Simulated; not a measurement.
Cu Kα1 powder pattern (kinematic, no thermal factors).
```tsv
2θ (°)	relative intensity
14.76	100
15.76	58
17.42	72
21.66	7
27.36	24
27.48	31
28.49	33
29.78	14
31.83	12
32.72	14
33.87	1
35.26	3
35.62	17
39.17	10
40.88	30
42.54	10
43.24	12
44.15	1
45.27	3
47.09	7
48.30	3
48.51	11
48.58	31
49.97	16
51.06	21
53.84	16
56.46	1
56.72	4
57.28	3
57.97	20
58.03	10
59.26	3
59.81	4
61.13	3
61.67	3
63.92	2
64.09	4
64.27	1
67.04	2
68.96	6
69.97	2
71.09	2
72.25	10
73.41	2
73.90	2
75.43	5
77.37	1
77.64	2
77.80	2
77.86	3
78.34	3
78.93	4
81.70	1
82.12	1
82.18	2
85.46	6
86.45	6
88.82	3
89.77	2
```

The pattern is computed from a structure relaxed with DFT PBE, scalar-relativistic, plane waves, PAW. No spin polarisation. Its elements are Cl, Zn.

Task: Give the structure.

Result: ZnCl₂.
Space group P6_322 (No. 182). a = 6.487 Å, b = 6.487 Å, c = 11.991 Å, α = 90.00°, β = 90.00°, γ = 120.00°
```tsv
atom	site	symmetry	x	y	z
Zn	4f	3..	0.3333	0.6667	0.9423
Cl	6g	.2.	0.0000	0.3260	0.0000
Cl	2d	3.2	0.3333	0.6667	0.7500
```

A pattern alone doesn't exclude other cells with like lines; this is the one computed.

The cell was found from a structure generator's guess, not taken from experiment.

Wall-clock times with 12 atoms in the input, where recorded: PBE cell relaxation, 2.7 min; PBE single point, 6.8 min. They ran on one thread of Arm Neoverse V1. The times give a sense of scale, and aren't a controlled comparison. The hosts were shared, so the times are rough. The program was a development build.
